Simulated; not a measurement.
Level of theory: DFT PBE, scalar-relativistic, plane waves, PAW. All cells share a 420 eV cutoff and Γ-centred k meshes spaced about 0.3 Å⁻¹ or finer (0.25 for metals, 2π included). No spin polarisation.

These are static total energies at zero pressure.

Two relaxed structures of Si2Sb5Se:

A.

```xyz
8
Lattice="-4.1724 4.1724 2.9810 4.1724 -4.1724 2.9810 4.1724 4.1724 -2.9810" Properties=species:S:1:pos:R:3 pbc="T T T"
Si    0.0000    4.1724    0.0000
Si    4.1724    0.0000    0.0000
Sb    2.0737    2.0737    2.9810
Sb    2.0987    2.0987    0.0000
Sb   -2.0737    2.0737    2.9810
Sb    2.0737   -2.0737    2.9810
Sb    0.0000    0.0000    0.0000
Se    0.0000    0.0000    2.9810
```

B.

```xyz
8
Lattice="4.0801 0.0000 0.0000 -2.0401 3.5335 0.0000 0.0000 0.0000 14.1986" Properties=species:S:1:pos:R:3 pbc="T T T"
Si    0.0000    2.3557    1.5414
Si    2.0401    1.1778   12.6572
Sb    0.0000    2.3557    5.1654
Sb    2.0401    1.1778    9.0331
Sb    0.0000    2.3557   11.1722
Sb    2.0401    1.1778    3.0263
Sb    0.0000    0.0000    7.0993
Se    0.0000    0.0000    0.0000
```

Problem. Which would you expect to be lower, and how large is the difference?

Solution. B is lower, by 50 meV/atom. A has space group I4/mmm (No. 139), 25.9 Å³/atom and no gap on its mesh; B has space group P-3m1 (No. 164), 25.6 Å³/atom and no gap. Counting Sb or Si atoms around Se (for each partner element, those within 1.25 times its shortest distance or 1.15 times the sum of covalent radii, where it is the nearest in units of that sum or under 1.3; the shortest distance is added where it exceeds 1.18 times the sum of covalent radii), A has Se 6 and B has Se 6 from 2.8 Å. A holds Sb–Sb bonds in all directions (shortest 2.97 Å); B holds Sb–Sb nets (shortest 3.05 Å). Even the lower one lies +0.19 eV/atom against the reference forms of the elements (uncorrected), so neither is stable at this level. Both come from trial cells of a structure search, whose lowest cell (Cm, 28.4 Å³/atom) lies 36 meV/atom below the lower of the two.

These runs have no spin–orbit coupling, which can matter for Sb. Cells relaxed within their symmetry can be saddle points. Some candidate types were left out of the draw beforehand, so a known form may be missing.

Time and hardware: 3 of the runs behind this (PBE cell relaxation; inputs of 8 atoms) needed 2 to 4.8 min of wall time each, on 1 to 4 threads of Intel Xeon Platinum 8175M (Skylake/Cascade Lake). Launch command of the longest: `dft run input.yaml --threads 1 --pin off --max-ram 2560MiB --backend cpu --events-out ev --progress --plain --runs-dir out`. The hosts were shared, and the program was a development build.
